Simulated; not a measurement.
**Cu2AsS4Cl: input and output**

input.yaml

```yaml
crystal:
  lattice:
    - [7.792221, 0.0, 0.0]
    - [0.0, 7.465892, 0.0]
    - [-0.109161, 0.0, 5.583907]
  atoms:
    - { symbol: Cl, position: [0.2426, 0.25, 0.8376] }
    - { symbol: Cl, position: [0.7574, 0.75, 0.1624] }
    - { symbol: S, position: [0.199, 0.5454, 0.3062] }
    - { symbol: S, position: [0.801, 0.0454, 0.6938] }
    - { symbol: S, position: [0.801, 0.4546, 0.6938] }
    - { symbol: S, position: [0.199, 0.9546, 0.3062] }
    - { symbol: Cu, position: [0.0, 0.0, 0.0], spin: 1.0 }
    - { symbol: Cu, position: [0.0, 0.5, 0.0], spin: -1.0 }
    - { symbol: S, position: [0.4496, 0.75, 0.6697] }
    - { symbol: S, position: [0.5504, 0.25, 0.3303] }
    - { symbol: S, position: [0.0636, 0.75, 0.7582] }
    - { symbol: S, position: [0.9364, 0.25, 0.2418] }
    - { symbol: Cu, position: [0.2735, 0.25, 0.3538], spin: 1.0 }
    - { symbol: Cu, position: [0.7265, 0.75, 0.6462], spin: -1.0 }
    - { symbol: As, position: [0.2471, 0.75, 0.5085] }
    - { symbol: As, position: [0.7529, 0.25, 0.4915] }
kpoints:
  mp_grid: { grid: [3, 3, 3], shift: [0, 0, 0] }
magnetization:
  spin_polarized: true
scf:
  occupations: { method: methfessel_paxton, width: 0.0928 }
  lower_state_search: "off"
  max_iter: 200
hamiltonian:
  pseudopotentials: { kind: paw }
  xc: pbe
  hubbard:
    sites: [{ species: Cu, l: d, u_eff: 1.49 }]
    projectors: all-electron-ortho-atomic
basis:
  ecutwfc: 420
  fft_grid_basis: typed
output:
  forces: true
  stress: true
  eigenvalues: true
  bader: true
  populations: true
  elf: true
  write_potential: true
  volumetric_format: npy
  dos:
    e_range: [-12, 8]
    de: 0.05
    projected: { site_lists: { As: [As], Cl: [Cl], Cu: [Cu], S: [S] } }
  write_density: true
checkpoint:
  read: saved_state
```

Command:

```sh
dft run input.yaml --threads 2 --pin off --max-ram 5120MiB --backend cpu --events-out ev --progress --plain --runs-dir out
```

The run starts from an earlier solution of this cell. The state carries no moments; the state need not be the lowest.

Parts of the output:

```
Magnetization: 0.0000 μB (84.0000 up, 84.0000 down)
Absolute magnetization: 0.0000 μB (∫|ρ↑−ρ↓|, with the PAW one-centre terms)
Spin contamination: 0.0000 ħ² per cell (⟨S²⟩ above its minimum at these occupations)
Per-site moments (μB) at R_I (Å): [(-4.980e-7, 1.1209), (5.671e-7, 1.1209), (8.157e-7, 0.7971), (3.141e-7, 0.7971), (1.576e-6, 0.7971), (-5.594e-7, 0.7971), (-6.365e-6, 0.9532), (1.040e-5, 0.9532), (1.032e-6, 0.7431), (3.009e-7, 0.7431), (1.610e-6, 0.8319), (4.015e-7, 0.8319), (-3.716e-7, 0.8927), (4.995e-6, 0.8927), (3.390e-8, 0.7431), (4.091e-8, 0.7431)]
Free energy (F): -45578.8693 eV
Harris-Foulkes:  -45578.8693 eV  (|F-HF|=3.12e-8)
Internal energy: -45578.8671 eV  (E = F + TS)
E sigma→0 (E₀):  -45578.8687 eV
Entropy (-TS):   -0.0021 eV (-0.133 meV/atom)
Fermi energy:    6.0435 eV
Step filling:    the computed levels leave a gap of 0.0000 eV = 0.0 smearing widths at the electron count; against every level under it full and every level over it empty, smearing changes F+E_penalty+E_count by -0.906 meV and its σ→0 estimate by -0.372 meV
--- Per-component energies (eV) ---
  E_band       = -2859.5995
  E_kinetic    = 2622.3645
  E_local      = -32466.6203  (includes V_loc(G=0)·N_el)
  E_nonlocal   = 547.0446
  E_hartree    = 14734.3808
  E_xc         = -1514.1254
  E_vxc        = -1572.4633  (∫ρ·V_xc dr)
  E_hubbard    = 0.9017  (on-site DFT+U / exact-exchange correction)
  E_vhub       = -27.0020  (the Hubbard potential's part of the band-sum identity)
  E_paw        = -16475.6669  (= ΣΔE_a)
  E_vpaw       = -1431.6820  (= ΣTr[D̂ρ^β])
  E_aug_tail   = 0.0013  (compensation charges beyond the density's cutoff)
  E_ewald      = -13027.1474
  E_smearing   = -0.0021  (= −TS)
--- Forces (eV/Å), atoms counted from 1 ---
  atom   1  Cl    -0.2062     0.0000     0.0889
  atom   2  Cl     0.2062     0.0000    -0.0889
  atom   3  S     -0.8920    -5.5188    -4.5161
  atom   4  S      0.8920    -5.5188     4.5161
  atom   5  S      0.8921     5.5188     4.5161
  atom   6  S     -0.8920     5.5188    -4.5161
  atom   7  Cu     0.0000     0.0000     0.0000
  atom   8  Cu     0.0000     0.0000     0.0000
  atom   9  S      9.8017     0.0000     6.9565
  atom  10  S     -9.8018     0.0000    -6.9565
  atom  11  S     -4.0820     0.0000     4.0177
  atom  12  S      4.0820     0.0000    -4.0177
  atom  13  Cu    -1.0184     0.0000     0.8990
  atom  14  Cu     1.0184     0.0000    -0.8990
  atom  15  As    -4.4893     0.0000    -1.7056
  atom  16  As     4.4893     0.0000     1.7057
--- Stress (GPa, compression-positive) ---
       26.0248       0.0000       8.0957
        0.0000      19.2717       0.0000
        8.0957       0.0000      20.1929
  P = ⅓ Tr σ = 21.8298 GPa (218.298 kbar)
--- Löwdin populations: 16 sites ---
  site symbol       q [e]    m [muB]
     0     Cl      7.5986     0.0000
     1     Cl      7.5986     0.0000
     2      S      6.3254     0.0000
     3      S      6.3255     0.0000
     4      S      6.3254     0.0000
     5      S      6.3254     0.0000
     6     Cu     18.2599     0.0000
     7     Cu     18.2599     0.0000
     8      S      6.2485     0.0000
     9      S      6.2485     0.0000
    10      S      6.2668     0.0000
    11      S      6.2668     0.0000
    12     Cu     18.2742     0.0000
    13     Cu     18.2743     0.0000
    14     As     13.9942     0.0000
    15     As     13.9942     0.0000
  spilling = 0.0084 (of n_electrons = 168.0000)
--- Bader charges: 16 sites ---
  site symbol  charge [e]  shift [e]    m [muB]
     0     Cl     -0.6247     0.0002     0.0000
     1     Cl     -0.6247     0.0002     0.0000
     2      S     -0.6106     0.0102     0.0000
     3      S     -0.6106     0.0102     0.0000
     4      S     -0.6106     0.0102     0.0000
     5      S     -0.6106     0.0102     0.0000
     6     Cu      0.6801     0.0006     0.0000
     7     Cu      0.6801     0.0006     0.0000
     8      S     -0.5814     0.0199     0.0000
     9      S     -0.5814     0.0199     0.0000
    10      S     -0.5409     0.0054     0.0000
    11      S     -0.5409     0.0054     0.0000
    12     Cu      0.6696     0.0003     0.0000
    13     Cu      0.6696     0.0003     0.0000
    14     As      1.6184     0.0456     0.0000
    15     As      1.6184     0.0456     0.0000
```

Origin: a known structure type with other elements, at an estimated volume, so it need not be a known compound. Caveats: the k mesh is coarse if the cell is a metal; atoms or cell far from equilibrium.

It took 4.4 min on 2 threads of Arm Neoverse V1, with other jobs on the host, peak memory 1.3 GiB, starting from a saved density.
